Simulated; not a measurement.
Polymorphs of Sc4SiN

All numbers below come from DFT PBE, scalar-relativistic, plane waves, PAW. All cells share a 420 eV cutoff and Γ-centred k meshes spaced at most about 0.3 Å⁻¹ (about 0.25 or finer for metals, 2π included). Spin is collinear in cells that carry moments; the others ran without spin or lost their moments.

Energies over the elements count from the elements' standard structures at the same level (N₂ as a molecule), with no fitted energy shifts.

All energies are static (0 K, no zero-point motion). The comparison covers the computed candidates alone. A magnetic state wasn't ruled out in cells without spin, among them P4/mmm at 17.1 Å³/atom, Cmmm, F-43m at 28.7 Å³/atom, P6/mmm, F-43m at 19.2 Å³/atom. The magnetic state reached may not be the lowest.

Invented guesses were relaxed alike, and ends that match in structure, energy and magnetic state were merged. ΔE counts from the first row. Coordination counts Sc or Si atoms around N (for each partner element, those within 1.25 times its shortest distance or 1.15 times the sum of covalent radii, where it is the nearest in units of that sum or under 1.3; the shortest distance is added where it is long for a bond). The ends were matched against large subsets of the Crystallography Open Database and the Materials Project, so a missing match doesn't prove that a structure is unreported.

```tsv
#	reached from	type and space group	atoms	Å³/atom	coordination	ΔE (meV/atom)	gap on mesh (eV)	moments	in databases
1	Hf4AgPd type (P4/mmm)	P4/mmm (No. 123)	6	17.1	N 8	0	0.00	none	no match
2	CeAlCo4 type (Cmmm)	Cmmm (No. 65)	6	23.0	N 2	488	0.00	none	no match
3	KClO4 type (F-43m)	F-43m (No. 216)	6	28.7	N 4	722	0.00	none	no match
4	TaVB4 type (P6/mmm)	P6/mmm (No. 191)	6	17.4	N 12 from 3.0 Å	1147	0.00	none	no match
5	YbCdCu4 type (F-43m)	F-43m (No. 216)	6	19.2	N 12 from 3.2 Å	1400	0.00	none	no match
6	KAlF4 type (P4/mmm)	P4/mmm (No. 123)	6	31.5	N 8 from 3.7 Å	1864	0.00	opposed, unequal moments (Sc -0.1, Sc -0.6, N +1.5 μB)	no match
```

The lowest: Space group P4/mmm (No. 123), tetragonal, a = 2.950 Å, c = 11.814 Å. Around Sc on its first site lie 4 N at 2.45 Å, 1 Sc at 2.57 Å, 4 Sc at 2.95 Å and 4 Sc at 3.45 Å; around Sc on its second site lie 4 Si at 2.81 Å, 4 Sc at 2.95 Å and 4 Sc at 3.45 Å; Si is surrounded by 8 Sc at 2.81 Å and 4 Si at 2.95 Å; N has 8 Sc at 2.45 Å and 4 N at 2.95 Å. Its energy over the elements is −0.47 eV/atom. It lies below the elements, which doesn't yet make it stable against other compounds or structures. An observed structure of this formula, if there is one, may be missing.

```xyz
6
Lattice="2.9499 0.0000 0.0000 0.0000 2.9499 0.0000 0.0000 0.0000 11.8143" Properties=species:S:1:pos:R:3 pbc="T T T"
Sc    1.4749    1.4749    1.2848
Sc    0.0000    0.0000    7.7851
Sc    0.0000    0.0000    4.0292
Sc    1.4749    1.4749   10.5295
Si    1.4749    1.4749    5.9072
N     0.0000    0.0000    0.0000
```

The second: Space group Cmmm (No. 65), orthorhombic, a = 7.099 Å, b = 8.101 Å, c = 4.792 Å. Sc on a site of symmetry 2mm is surrounded by 1 N at 1.93 Å, 2 Si at 2.89 Å and 5 Sc at 3.14–3.24 Å; around Sc on a site of symmetry 2/m lie 2 Si at 2.69 Å, 4 Sc at 3.14 Å and 2 Sc at 3.55 Å; around Si lie 4 Sc at 2.69 Å and 4 Sc at 2.89 Å; N is surrounded by 2 Sc at 1.93 Å. Counting Sc or Si atoms around N, the first has N 8 and the second has N 2. Cells relaxed within their symmetry can be saddle points.

```yaml
crystal:
  lattice:
    - [3.54933, -4.05057, 0.00000]
    - [3.54933, 4.05057, 0.00000]
    - [0.00000, 0.00000, 4.79232]
  atoms:
    - { symbol: Sc, position: [0.72818, 0.72818, 0.00000] }
    - { symbol: Sc, position: [0.27182, 0.27182, 0.00000] }
    - { symbol: Sc, position: [0.00000, 0.50000, 0.50000] }
    - { symbol: Sc, position: [0.50000, 0.00000, 0.50000] }
    - { symbol: Si, position: [0.50000, 0.50000, 0.50000] }
    - { symbol: N, position: [0.00000, 0.00000, 0.00000] }
```

Some candidate types were left out of the draw beforehand, so a known form may be missing.
